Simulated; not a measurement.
The calculation used an electronic-structure code, DFT PBE, scalar-relativistic, plane waves, PAW. All cells share a 420 eV cutoff and Γ-centred k meshes spaced about 0.3 Å⁻¹ or finer (0.25 for metals, 2π included). No spin polarisation in the final relaxations.

These are static total energies at zero pressure. All come from trial cells, and lower structures may exist.

Task: Order these relaxed structures of Sn4C by energy, lowest first, with the energy over the lowest of them.
1.

```
CELL_PARAMETERS angstrom
-3.20366 3.20366 3.20366
3.20366 -3.20366 3.20366
3.20366 3.20366 -3.20366
ATOMIC_POSITIONS crystal
Sn 0.00000 0.00000 0.60162
Sn 0.60162 0.00000 0.00000
Sn 0.00000 0.60162 0.00000
Sn 0.39838 0.39838 0.39838
C 0.00000 0.00000 0.00000
```

2.

```
CELL_PARAMETERS angstrom
3.53050 -4.84885 0.00000
3.53050 4.84885 0.00000
0.00000 0.00000 3.43771
ATOMIC_POSITIONS crystal
Sn 0.75168 0.24832 0.50000
Sn 0.26114 0.26114 0.00000
Sn 0.73886 0.73886 0.00000
Sn 0.24832 0.75168 0.50000
C 0.50000 0.50000 0.50000
```

3.

```
CELL_PARAMETERS angstrom
3.47176 0.00000 0.00000
-1.73588 3.00663 0.00000
0.00000 0.00000 10.93113
ATOMIC_POSITIONS crystal
Sn 0.33333 0.66667 0.87528
Sn 0.33333 0.66667 0.37918
Sn 0.66667 0.33333 0.12472
Sn 0.66667 0.33333 0.62082
C 0.00000 0.00000 0.00000
```

4.

```
CELL_PARAMETERS angstrom
5.02998 0.00000 0.00000
0.00000 5.02998 0.00000
0.00000 0.00000 5.02998
ATOMIC_POSITIONS crystal
Sn 0.74842 0.25158 0.74842
Sn 0.25158 0.74842 0.74842
Sn 0.74842 0.74842 0.25158
Sn 0.25158 0.25158 0.25158
C 0.00000 0.00000 0.00000
```

Result: 3 (0 meV/atom), 2 (48 meV/atom), 4 (88 meV/atom), 1 (100 meV/atom). Forms: 3 P-3m1; 2 Cmmm; 4 P-43m; 1 I-43m. Counting Sn atoms around C (those within 1.25 times the shortest such distance or 1.15 times the sum of covalent radii, 1.27 where that leaves under three): cell 3 has C 6; cell 2 has C 6; cell 4 has C 4; cell 1 has C 4. Even the lowest lies +0.55 eV/atom against the elements.

The k mesh leaves some 4 meV/atom of noise in the energy of each metallic cell. Cells relaxed within their symmetry can be saddle points. Some types were kept out of the candidates beforehand, so the set may lack a known form.

Cost: 8 of the runs behind this (PBE cell relaxation; inputs of 5 atoms) needed 7.5 s to 3.3 min of wall time each (median 33 s), on one thread of Arm Neoverse V2. Launch command: `dft run input.yaml --threads 1 --pin off --max-ram 2560MiB --backend cpu --events-out ev --progress --plain --runs-dir out`. The hosts were shared, and the program was a development build.
